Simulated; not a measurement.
## Gd2SO2: C interstitial

All numbers are calculated (PBE, collinear spin, no spin-orbit coupling; PAW set soft_2, 420 eV, k-mesh 2×2×2), not measured.

The relaxed host crystal (Kohn–Sham gap 2.01 eV):

```cif
data_structure
_symmetry_space_group_name_H-M 'P 1'
_symmetry_Int_Tables_number 1
_cell_length_a 3.8682
_cell_length_b 3.8682
_cell_length_c 6.6910
_cell_angle_alpha 90.000
_cell_angle_beta 90.000
_cell_angle_gamma 120.000
_cell_volume 86.71
loop_
_atom_site_label
_atom_site_type_symbol
_atom_site_fract_x
_atom_site_fract_y
_atom_site_fract_z
_atom_site_occupancy
Gd1 Gd 0.33333 0.66667 0.28128 1
Gd2 Gd 0.66667 0.33333 0.71872 1
O1 O 0.33333 0.66667 0.62929 1
O2 O 0.66667 0.33333 0.37071 1
S1 S 0.00000 0.00000 0.00000 1
```

Supercell of 20 atoms, rows of the matrix [[0,0,-1],[0,-2,0],[-2,0,0]] times the cell vectors; C interstitial at (0.000, 0.000, 0.500) in fractions of the cell above. Atoms are relaxed at the host's cell, from a start shaken by 0.05 Å near the defect.

Nearest atoms to the added C: relaxed O 1.50 Å, O 1.50 Å, Gd 2.33 Å, Gd 2.33 Å, O 2.78 Å, O 2.78 Å, Gd 2.81 Å, Gd 2.82 Å.

The largest move of an atom from its ideal place is 1.0 Å, so the cell rearranged and didn't merely relax.

| charge | moment of the cell (μB) | moment on C (μB) | gap of the cell on the mesh (eV) | carriers |
| --- | --- | --- | --- | --- |
| 0 | 56.00 | 0.03 | 0.44 | none in the bands |

On this mesh the host's own supercell has a gap of 2.01 eV.

Formation energy of the neutral defect: 5.47 eV, taking atoms from and to the elements' standard states (no corrections for gases), so it belongs to those chemical potentials alone.

Caveats: Gd without a U keeps its half-filled shell, but its 4f levels lie too near the Fermi level; open f or d shells may hold a state above the lowest; semilocal functionals make gaps too small, which shifts levels too; small supercell, so energies and levels can be off by tenths of an eV; one random start near the defect, so other minima are possible.

The added carbon doesn't sit as an isolated ion in the lattice but binds to two oxygen atoms at 1.50 Å, a distance typical of a somewhat stretched C–O single bond. Carbon inserted between two oxide ions suggests a bent, strongly reduced CO₂-like unit: the extra electrons fill C–O antibonding and carbon lone-pair states, which lowers the bond order, and the lone pairs can bind to the Gd neighbours at 2.33 Å.

This picture fits the magnetism. The cell moment of 56.00 μB is that of the half-filled Gd 4f shells aligned in parallel, so the defect adds no net spin, and the 0.03 μB on carbon is probably slight polarisation by the surrounding Gd. The drop in the gap from 2.01 to 0.44 eV points to defect states within the host gap, probably filled ones of carbon character, rather than to free carriers. At 5.47 eV, incorporation from graphite is strongly uphill. Whether the centre can trap or release electrons remains open, since only the neutral state was computed.

Time and hardware: 4 of the runs behind this (inputs of 5 to 21 atoms) took 5.6 s to 2.5 min of wall time each, on 8 threads of Intel Xeon Platinum 8259CL (Skylake/Cascade Lake). Among them: PBE single point (20 atoms), 9 s; PBE cell relaxation (5 atoms), 47 s; PBE relaxation (21 atoms), 2.5 min. Launch command: `dft run input.yaml --threads 8 --pin off --max-ram 14336MiB --backend cpu --events-out ev --progress --plain --runs-dir out`. This isn't a like-for-like benchmark. The machines were shared with other jobs. The program was a development build.
